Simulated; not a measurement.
# armchair BP nanoribbon (N = 10, H edges): bands under strain, part 2 of 3

What gap, if any, does the armchair BP nanoribbon (N = 10, H edges) have, and how does it change under strain?

DFT PBE, plane waves, PAW; relaxation of a wire's period (the session's first sound run).

So far. Step 2 (Relaxation of atoms and period): The cell's length comes to 5.578 Å with spin left out.

## Step 3: The perfect wire

This step: DFT PBE, plane waves, PAW; bands of a perfect wire.

At the relaxed period the bands are computed along the axis; those that cross an energy going forward count the channels that a perfect wire would open there.

Contents of input.yaml:

```yaml
crystal:
  lattice:
    - [23.887, 0.0, 0.0]
    - [0.0, 7.0, 0.0]
    - [0.0, 0.0, 5.578052558]
  atoms:
    - { symbol: B, position: [0.197083575, 0.5, 0.9993602] }
    - { symbol: B, position: [0.331777507, 0.5, 0.001215935] }
    - { symbol: B, position: [0.466371394, 0.5, 0.001808859] }
    - { symbol: B, position: [0.600753254, 0.5, 0.002186187] }
    - { symbol: B, position: [0.73503593, 0.5, 0.002365777] }
    - { symbol: P, position: [0.200106359, 0.5, 0.324168044] }
    - { symbol: P, position: [0.33201145, 0.5, 0.334476135] }
    - { symbol: P, position: [0.466458784, 0.5, 0.335072846] }
    - { symbol: P, position: [0.600842122, 0.5, 0.334822852] }
    - { symbol: P, position: [0.735582387, 0.5, 0.336123465] }
    - { symbol: H, position: [0.846846202, 0.5, 0.396637277] }
    - { symbol: H, position: [0.149240644, 0.5, 0.452371739] }
    - { symbol: B, position: [0.264984809, 0.5, 0.502365777] }
    - { symbol: B, position: [0.399267484, 0.5, 0.502186187] }
    - { symbol: B, position: [0.533649344, 0.5, 0.501808859] }
    - { symbol: B, position: [0.668243231, 0.5, 0.501215935] }
    - { symbol: B, position: [0.802937163, 0.5, 0.4993602] }
    - { symbol: P, position: [0.264438352, 0.5, 0.836123465] }
    - { symbol: P, position: [0.399178616, 0.5, 0.834822852] }
    - { symbol: P, position: [0.533561955, 0.5, 0.835072846] }
    - { symbol: P, position: [0.668009288, 0.5, 0.834476135] }
    - { symbol: P, position: [0.799914379, 0.5, 0.824168044] }
    - { symbol: H, position: [0.153174536, 0.5, 0.896637277] }
    - { symbol: H, position: [0.850780094, 0.5, 0.952371739] }
kpoints:
  mp_grid: { grid: [1, 1, 15] }
  band_path: { path: ["Γ", Z], npoints: 90 }
scf:
  occupations: { method: fermi_dirac, width: 0.05 }
hamiltonian:
  xc: pbe
output:
  dos: { e_range: [-5, 4] }
  write_potential: true
  write_density: true
  volumetric_format: npy
```

Started as:

```bash
$ dft run input.yaml --threads 4 --pin off --max-ram 16384MiB --backend cpu --events-out ev --progress --plain --runs-dir out
```

Numbers of over 12 decimals in the logs are rounded to 6 here.

Log:

```text
[...]
Crystal: 24 atoms, lattice volume = 932.701 Å³
Basis set: ecut = 420 eV, 18207 PW (Γ)
Bands: 66, of which v1, the nominal top of the filled ones, is band 42 counted from 1 (41 counted from 0)
Symmetry: 4 space group operations
[...]
k-points: 8 of 15 (time reversal used)
[...]
SCF iter   1: F=—  HF=-9179.360113 eV  |F-HF|=—  |Δ(HF+E_count)|=         —  Δρ=1.65e-3  dr2=5.95e-2  ethr=1.77e-3  ⟨swp⟩=10.8  Hψ=3489  notcnv=0  defer=64
[...]
SCF iter   8: F=-9179.380058 eV  HF=-9179.380058 eV  |F-HF|=1.45e-7  |Δ(HF+E_count)|=   2.21e-6  Δρ=3.25e-6  dr2=9.23e-8  ethr=1.19e-10  ⟨swp⟩=20.9  Hψ=4394  notcnv=0
SCF 1 converged in 8 iterations: F = -9179.380058 eV  dr2 = 9.23e-8
[...]
NSCF: frozen V_eff on 91 k-points
WARN: The output density's exchange-correlation potential varies sharply where the density is thin. Do not read a vacuum level from v_tot or v_xc, or from such a field of the output density. On a cell that repeats whose density bears no net charge and no dipole along the vacuum's axis use v_es (v_loc + v_h of the components); under efield.dipole_correction with no amplitude use v_es + v_field, which holds any externa [...]
SCF converged after 8 iterations
Free energy (F): -9179.380058 eV
[...]
Internal energy: -9179.380055 eV  (E = F + TS)
E sigma→0 (E₀):  -9179.380056 eV
Entropy (-TS):   -0.000003 eV (-0.000 meV/atom)
Fermi energy:    -0.838158 eV
[...]
--- Band table (eV; the first three rows and the last of 8) ---
  k-point 0: bands = [... 38 lower, -2.1510, -1.9328, -1.4884, -1.4213, -0.2353, -0.2298, 0.0582, 0.1709, ... 20 higher]
  k-point 1: bands = [... 38 lower, -2.1547, -2.0368, -1.6061, -1.4857, -0.1821, -0.1073, 0.1817, 0.2955, ... 20 higher]
  k-point 2: bands = [... 38 lower, -2.2913, -2.1652, -1.8718, -1.6512, -0.0477, 0.1707, 0.4943, 0.5002, ... 20 higher]
  k-point 7: bands = [... 38 lower, -3.0703, -2.8677, -2.5123, -2.4134, 0.3959, 0.5035, 1.0990, 1.3427, ... 20 higher]
```

Run time: 2.5 min. Hardware: 4 threads of Arm Neoverse V1, shared host; peak memory 3.4 GiB.

Reading the cycles: dr2 is the Hartree energy of the density residual (eV), the measure of convergence; HF is the Harris–Foulkes estimate of the energy, which meets the free energy F at convergence.

This step gave:

| Item | Value |
| --- | --- |
| band gap | 1.186 eV |

The electronic bands at the labelled points (eV, zero at the Fermi level; v1 is the highest filled band, c1 the lowest empty one):

```csv
point,v4,v3,v2,v1,c1,c2,c3,c4
Γ,-1.31,-1.09,-0.65,-0.58,0.60,0.61,0.90,1.01
halfway,-1.99,-1.61,-1.35,-1.22,1.11,1.19,1.65,1.98
Z,-2.13,-2.13,-1.62,-1.62,1.28,1.28,2.06,2.06
```

The gap is 1.19 eV, with spin left out.

The path shows a direct gap of 1.19 eV (valence top at Γ, conduction bottom at Γ).

## Step 4: At a strained period, period over the relaxed period 0.96, k-mesh 1×1×12

This step: DFT PBE, plane waves, PAW; relaxation at a fixed period.

The period is set to 0.96 times the relaxed one and the atoms relax within it: strain changes bond lengths and angles, which shifts the bands against each other. Against the first PBE run of this kind, the mesh along the wire has 12 points against 15.

The cell differs from the one that the last finished run ended in (c 5.578 → 5.355 Å).

Edit input.yaml of step 3 so:

```diff
@@ -4,3 +4,3 @@
     - [0.0, 7.0, 0.0]
-    - [0.0, 0.0, 5.578052558]
+    - [0.0, 0.0, 5.3549304557]
   atoms:
@@ -31,3 +31,3 @@
 kpoints:
-  mp_grid: { grid: [1, 1, 15] }
+  mp_grid: { grid: [1, 1, 12] }
   band_path: { path: ["Γ", Z], npoints: 90 }
@@ -37,6 +37,6 @@
   xc: pbe
+relax:
+  max_steps: 40
+  f_tol: 0.02
 output:
-  dos: { e_range: [-5, 4] }
-  write_potential: true
-  write_density: true
-  volumetric_format: npy
+  stress: true
```

Log:

```text
Warning: output.stress: scf.convergence.dr2_threshold = 1e-7 eV (the SCF's general default) is looser than the 2.4e-9 eV advised for a printed stress (1e-10 eV for each atom of the cell: 24). What an SCF threshold leaves in a stress goes as its square root, and in the free energy as the threshold itself, and one threshold admits the most on a small cell: [figures from the program's tests cut] Every solve of this run  [...]
[...]
Crystal: 24 atoms, lattice volume = 895.393 Å³
Basis set: ecut = 420 eV, 17481 PW (Γ), exchange–correlation on 320×96×72 points (8 copies of the dense FFT grid, shifted against one another)
Bands: 66, of which v1, the nominal top of the filled ones, is band 42 counted from 1 (41 counted from 0)
Symmetry: 4 space group operations
[...]
k-points: 7 of 12 (time reversal used)
[...]
SCF iter   1: F=—  HF=-9178.583929 eV  |F-HF|=—  |Δ(HF+E_count)|=         —  Δρ=1.73e-3  dr2=6.63e-2  ethr=1.77e-3  ⟨swp⟩=12.3  Hψ=3306  notcnv=0  defer=53
[...]
SCF iter   7: F=-9178.600549 eV  HF=-9178.600547 eV  |F-HF|=2.18e-6  |Δ(HF+E_count)|=   6.87e-5  Δρ=8.76e-6  dr2=8.98e-7  ethr=1.19e-8  ⟨swp⟩=5.0  Hψ=1437  notcnv=0
SCF 1 converged in 7 iterations: F = -9178.600549 eV  dr2 = 8.98e-7
[...]
relax step   1: F+E_penalty+E_count = -9178.60054940 eV  Δ(F+E_penalty+E_count) = +0.000e0 eV  max|allowed force component| = 1.082e0 eV/Å  Δτ_max = 0.0000 Å  (7 SCF iters, dr2 threshold 1.00e-5 eV, accepted)
[...]
SCF iter   5: F=-9178.773274 eV  HF=-9178.773326 eV  |F-HF|=5.21e-5  |Δ(HF+E_count)|=   1.01e-5  Δρ=3.27e-5  dr2=5.88e-5  ethr=8.71e-8  ⟨swp⟩=3.0  Hψ=1651  notcnv=0
SCF 2 converged in 5 iterations: F = -9178.773274 eV  dr2 = 5.88e-5
[...]
relax step   2: F+E_penalty+E_count = -9178.77327420 eV  Δ(F+E_penalty+E_count) = -1.727e-1 eV  max|allowed force component| = 5.378e-1 eV/Å  Δτ_max = 0.0716 Å  (5 SCF iters, dr2 threshold 7.32e-5 eV, accepted)
SCF iter   1: F=—  HF=-9178.846753 eV  |F-HF|=—  |Δ(HF+E_count)|=         —  Δρ=3.61e-3  dr2=8.69e-2  ethr=1.00e-3  ⟨swp⟩=5.1  Hψ=1111  notcnv=0  defer=110
[...]
SCF iter   6: F=-9178.826401 eV  HF=-9178.826407 eV  |F-HF|=5.48e-6  |Δ(HF+E_count)|=   4.16e-6  Δρ=2.29e-5  dr2=1.03e-5  ethr=2.15e-8  ⟨swp⟩=3.7  Hψ=1664  notcnv=0
SCF 3 converged in 6 iterations: F = -9178.826401 eV  dr2 = 1.03e-5
[...]
relax step   3: F+E_penalty+E_count = -9178.82640143 eV  Δ(F+E_penalty+E_count) = -5.313e-2 eV  max|allowed force component| = 4.805e-2 eV/Å  Δτ_max = 0.0558 Å  (6 SCF iters, dr2 threshold 1.81e-5 eV, accepted)
SCF iter   1: F=—  HF=-9178.826763 eV  |F-HF|=—  |Δ(HF+E_count)|=         —  Δρ=2.12e-4  dr2=3.05e-4  ethr=2.82e-6  ⟨swp⟩=2.3  Hψ=939  notcnv=0  defer=110
[...]
SCF iter   6: F=-9178.826692 eV  HF=-9178.826692 eV  |F-HF|=2.21e-9  |Δ(HF+E_count)|=   2.31e-9  Δρ=1.39e-6  dr2=2.24e-8  ethr=1.19e-10  ⟨swp⟩=5.0  Hψ=1473  notcnv=0
SCF 4 converged in 6 iterations: F = -9178.826692 eV  dr2 = 2.24e-8
[...]
relax step   4: F+E_penalty+E_count = -9178.82669164 eV  Δ(F+E_penalty+E_count) = -2.902e-4 eV  max|allowed force component| = 1.417e-2 eV/Å  Δτ_max = 0.0026 Å  (6 SCF iters, accepted)
[...]
the band table was solved once a step of the walk had ended and its energy, with any forces and stress, was formed, with the checks that follow a solve (3554 applications of the Hamiltonian). They found nothing against the state; the energy, forces and stress were not computed again (output.eigenvalues in the input reference)
[...]
SCF converged after 6 iterations
Free energy (F): -9178.826692 eV
[...]
Internal energy: -9178.826688 eV  (E = F + TS)
E sigma→0 (E₀):  -9178.826690 eV
Entropy (-TS):   -0.000004 eV (-0.000 meV/atom)
Fermi energy:    -0.637821 eV
[...]
--- Forces (eV/Å), atoms counted from 1 ---
  atom   1  B     -0.01416782     0.00000000    -0.00392016
  atom   2  B     -0.00026122     0.00000000    -0.00021864
  atom   3  B     -0.00051989     0.00000000    -0.00012879
  atom   4  B     -0.00106315     0.00000000    -0.00087127
  atom   5  B     -0.00067162     0.00000000    -0.00068678
  atom   6  P     -0.00806651     0.00000000     0.00702065
  atom   7  P      0.00161238    -0.00000000    -0.00017696
  atom   8  P      0.00114300    -0.00000000    -0.00068128
  atom   9  P     -0.00093915     0.00000000     0.00098044
  atom  10  P     -0.00161633     0.00000000     0.00053988
  atom  11  H     -0.01113210     0.00000000     0.00338822
  atom  12  H      0.00822298    -0.00000000    -0.00524840
  atom  13  B      0.00067162    -0.00000000    -0.00068678
  atom  14  B      0.00106315    -0.00000000    -0.00087127
  atom  15  B      0.00051989    -0.00000000    -0.00012879
  atom  16  B      0.00026122    -0.00000000    -0.00021864
  atom  17  B      0.01416782    -0.00000000    -0.00392016
  atom  18  P      0.00161633    -0.00000000     0.00053988
  atom  19  P      0.00093915    -0.00000000     0.00098044
  atom  20  P     -0.00114300     0.00000000    -0.00068128
  atom  21  P     -0.00161238     0.00000000    -0.00017696
  atom  22  P      0.00806651    -0.00000000     0.00702065
  atom  23  H      0.01113210    -0.00000000     0.00338822
  atom  24  H     -0.00822298     0.00000000    -0.00524840
  max |Σ_I F_I| component: 6.18e-6 eV/Å
--- Stress (GPa, compression-positive) ---
       -0.008210      -0.000000       0.000000
       -0.000000       0.350178      -0.000000
        0.000000      -0.000000       4.863782
  P = ⅓ Tr σ = 1.7353 GPa (17.353 kbar)
--- Band table (eV; the first three rows and the last of 7) ---
  k-point 0: bands = [... 38 lower, -1.8825, -1.5939, -1.3146, -1.1875, -0.0806, 0.0068, 0.2785, 0.4435, ... 20 higher]
  k-point 1: bands = [... 38 lower, -2.0554, -1.7794, -1.4024, -1.3943, 0.0649, 0.1230, 0.4894, 0.6593, ... 20 higher]
  k-point 2: bands = [... 38 lower, -2.1863, -2.1359, -1.8025, -1.6268, 0.2115, 0.5083, 0.6896, 0.9696, ... 20 higher]
  k-point 6: bands = [... 38 lower, -2.8936, -2.8936, -2.4030, -2.4030, 0.5322, 0.5322, 1.3096, 1.3096, ... 20 higher]
--- Relaxed structure (4 steps of the walk, 4 accepted, 0 SCFs on fresh bases) ---
  F+E_penalty+E_count = -9178.82669164 eV   max|allowed force component| = 1.417e-2 eV/Å
  atoms:
    - { symbol: B, position: [0.192580, 0.5, 0.993974] }
    - { symbol: B, position: [0.329667, 0.5, -0.00144009] }
    - { symbol: B, position: [0.465927, 0.5, -0.000796604] }
    - { symbol: B, position: [0.601921, 0.5, -0.000460913] }
    - { symbol: B, position: [0.737850, 0.5, -0.000943153] }
    - { symbol: P, position: [0.195797, 0.5, 0.328159] }
    - { symbol: P, position: [0.330028, 0.5, 0.337179] }
    - { symbol: P, position: [0.466112, 0.5, 0.337623] }
    - { symbol: P, position: [0.602129, 0.5, 0.337329] }
    - { symbol: P, position: [0.738525, 0.5, 0.339182] }
    - { symbol: H, position: [0.850220, 0.5, 0.378893] }
    - { symbol: H, position: [0.146421, 0.5, 0.471911] }
    - { symbol: B, position: [0.262171, 0.5, 0.499057] }
    - { symbol: B, position: [0.398100, 0.5, 0.499539] }
    - { symbol: B, position: [0.534094, 0.5, 0.499203] }
    - { symbol: B, position: [0.670354, 0.5, 0.498560] }
    - { symbol: B, position: [0.807441, 0.5, 0.493974] }
    - { symbol: P, position: [0.261495, 0.5, 0.839182] }
    - { symbol: P, position: [0.397891, 0.5, 0.837329] }
    - { symbol: P, position: [0.533909, 0.5, 0.837623] }
    - { symbol: P, position: [0.669993, 0.5, 0.837179] }
    - { symbol: P, position: [0.804224, 0.5, 0.828159] }
    - { symbol: H, position: [0.149801, 0.5, 0.878893] }
    - { symbol: H, position: [0.853600, 0.5, 0.971911] }
```

Run time: 2.6 min. Hardware: 4 threads; peak memory 3.4 GiB.

Relaxation path:

```csv
step,energy less that of the first step (eV),largest force component (eV/Å)
1,0.0000,1.0822
2,-0.1727,0.5378
3,-0.2259,0.0481
4,-0.2261,0.0142
```

Forces are held to the 4 operations that the run works with; a distortion that breaks them can't arise in this run.

The atoms that moved most (Å):

```csv
atom,dx,dy,dz,length
H11,0.081,0.000,-0.095,0.125
H23,-0.081,0.000,-0.095,0.125
H24,0.067,0.000,0.105,0.124
H12,-0.067,0.000,0.105,0.124
B17,0.108,0.000,-0.029,0.111
B1,-0.108,0.000,-0.029,0.111
P22,0.103,0.000,0.021,0.105
P6,-0.103,0.000,0.021,0.105
```

Final coordinates:

```cif
data_structure
_symmetry_space_group_name_H-M 'P 1'
_symmetry_Int_Tables_number 1
_cell_length_a 23.8870
_cell_length_b 7.0000
_cell_length_c 5.3549
_cell_angle_alpha 90.000
_cell_angle_beta 90.000
_cell_angle_gamma 90.000
_cell_volume 895.39
loop_
_atom_site_label
_atom_site_type_symbol
_atom_site_fract_x
_atom_site_fract_y
_atom_site_fract_z
_atom_site_occupancy
B1 B 0.19258 0.50000 0.99397 1
B2 B 0.32967 0.50000 0.99856 1
B3 B 0.46593 0.50000 0.99920 1
B4 B 0.60192 0.50000 0.99954 1
B5 B 0.73785 0.50000 0.99906 1
P6 P 0.19580 0.50000 0.32816 1
P7 P 0.33003 0.50000 0.33718 1
P8 P 0.46611 0.50000 0.33762 1
P9 P 0.60213 0.50000 0.33733 1
P10 P 0.73853 0.50000 0.33918 1
H11 H 0.85022 0.50000 0.37889 1
H12 H 0.14642 0.50000 0.47191 1
B13 B 0.26217 0.50000 0.49906 1
B14 B 0.39810 0.50000 0.49954 1
B15 B 0.53409 0.50000 0.49920 1
B16 B 0.67035 0.50000 0.49856 1
B17 B 0.80744 0.50000 0.49397 1
P18 P 0.26150 0.50000 0.83918 1
P19 P 0.39789 0.50000 0.83733 1
P20 P 0.53391 0.50000 0.83762 1
P21 P 0.66999 0.50000 0.83718 1
P22 P 0.80422 0.50000 0.82816 1
H23 H 0.14980 0.50000 0.87889 1
H24 H 0.85360 0.50000 0.97191 1
```

Numbers from this step:

```yaml
band_gap: 1.107 eV
```

The electronic bands at the labelled points (eV, zero at the Fermi level; v1 is the highest filled band, c1 the lowest empty one):

```csv
point,v4,v3,v2,v1,c1,c2,c3,c4
Γ,-1.24,-0.96,-0.68,-0.55,0.56,0.64,0.92,1.08
halfway,-2.01,-1.63,-1.49,-1.29,1.05,1.15,1.63,1.96
Z,-2.26,-2.26,-1.77,-1.77,1.17,1.17,1.95,1.95
```

The gap is 1.11 eV, against 1.19 eV under PBE at the relaxed period.

## Step 5: Strain along the wire, period over the relaxed period 0.98, k-mesh 1×1×11

The period is set to 0.98 times the relaxed one and the atoms relax within it: strain changes bond lengths and angles, which shifts the bands against each other. Against the first PBE run of this kind, the mesh along the wire has 11 points against 15.

The cell differs from the one that the last finished run ended in (c 5.355 → 5.466 Å).

Edit input.yaml of step 4 so:

```diff
@@ -4,3 +4,3 @@
     - [0.0, 7.0, 0.0]
-    - [0.0, 0.0, 5.3549304557]
+    - [0.0, 0.0, 5.4664915068]
   atoms:
@@ -31,3 +31,3 @@
 kpoints:
-  mp_grid: { grid: [1, 1, 12] }
+  mp_grid: { grid: [1, 1, 11] }
   band_path: { path: ["Γ", Z], npoints: 90 }
```

Log:

```text
[...]
Crystal: 24 atoms, lattice volume = 914.047 Å³
Basis set: ecut = 420 eV, 17851 PW (Γ), exchange–correlation on 320×96×80 points (8 copies of the dense FFT grid, shifted against one another)
Bands: 66, of which v1, the nominal top of the filled ones, is band 42 counted from 1 (41 counted from 0)
Symmetry: 4 space group operations
[...]
- { symbol: B, position: [0.805132, 0.500000, 0.496717] }
    - { symbol: P, position: [0.263032, 0.500000, 0.837563] }
    - { symbol: P, position: [0.398559, 0.500000, 0.835933] }
    - { symbol: P, position: [0.533720, 0.500000, 0.836186] }
    - { symbol: P, position: [0.668947, 0.500000, 0.835701] }
    - { symbol: P, position: [0.802009, 0.500000, 0.826168] }
    - { symbol: H, position: [0.151557, 0.500000, 0.887685] }
    - { symbol: H, position: [0.852110, 0.500000, 0.962273] }
[key lines of the parts left out:]
SCF converged after 5 iterations
Free energy (F): -9179.244738 eV
Fermi energy:    -0.748581 eV
P = ⅓ Tr σ = 0.8968 GPa (8.968 kbar)
```

It took 2.7 min on 4 threads; peak memory 3.4 GiB.

Step by step:

```csv
step,energy less that of the first step (eV),largest force component (eV/Å)
1,0.0000,0.4716
2,-0.0393,0.2372
3,-0.0503,0.0198
4,-0.0503,0.0201
5,-0.0504,0.0052
```

Forces are held to the 4 operations that the run works with; a distortion that breaks them can't arise in this run.

The atoms that moved most (Å):

```csv
atom,dx,dy,dz,length
H24,0.032,0.000,0.054,0.063
H12,-0.032,0.000,0.054,0.063
H11,0.039,0.000,-0.049,0.062
H23,-0.039,0.000,-0.049,0.062
B17,0.052,0.000,-0.014,0.054
B1,-0.052,0.000,-0.014,0.054
P22,0.050,0.000,0.011,0.051
P6,-0.050,0.000,0.011,0.051
```

The relaxed structure:

```xyz
24
Lattice="23.8870 0.0000 0.0000 0.0000 7.0000 0.0000 0.0000 0.0000 5.4665" Properties=species:S:1:pos:R:3
B     4.6553    3.5000    5.4485
B     7.9010    3.5000    0.0001
B    11.1350    3.5000    0.0032
B    14.3633    3.5000    0.0053
B    17.5896    3.5000    0.0045
P     4.7299    3.5000    1.7830
P     7.9084    3.5000    1.8351
P    11.1385    3.5000    1.8378
P    14.3671    3.5000    1.8364
P    17.6044    3.5000    1.8453
H    20.2672    3.5000    2.1193
H     3.5331    3.5000    2.5270
B     6.2979    3.5000    2.7377
B     9.5242    3.5000    2.7385
B    12.7525    3.5000    2.7364
B    15.9865    3.5000    2.7334
B    19.2322    3.5000    2.7153
P     6.2831    3.5000    4.5785
P     9.5204    3.5000    4.5696
P    12.7490    3.5000    4.5710
P    15.9791    3.5000    4.5683
P    19.1576    3.5000    4.5162
H     3.6203    3.5000    4.8525
H    20.3543    3.5000    5.2603
```

The electronic bands at the labelled points (eV, zero at the Fermi level; v1 is the highest filled band, c1 the lowest empty one):

```csv
point,v4,v3,v2,v1,c1,c2,c3,c4
Γ,-1.31,-1.02,-0.62,-0.59,0.59,0.63,0.91,1.05
halfway,-2.00,-1.61,-1.41,-1.24,1.09,1.18,1.65,1.99
Z,-2.19,-2.19,-1.69,-1.69,1.24,1.24,2.01,2.01
```

The gap is 1.18 eV, against 1.19 eV under PBE at the relaxed period.

[end of part 2 of 3]

[Logs are printed without paths, hosts, clocks, repeated set-up lines and the standing remarks that a program may print on its own settings, such as how far it seeks lower states.]

[Hosts, paths, dates, database ids (printed as entryN), source tags and the programs' standing remarks are cut or masked in the printed files.]
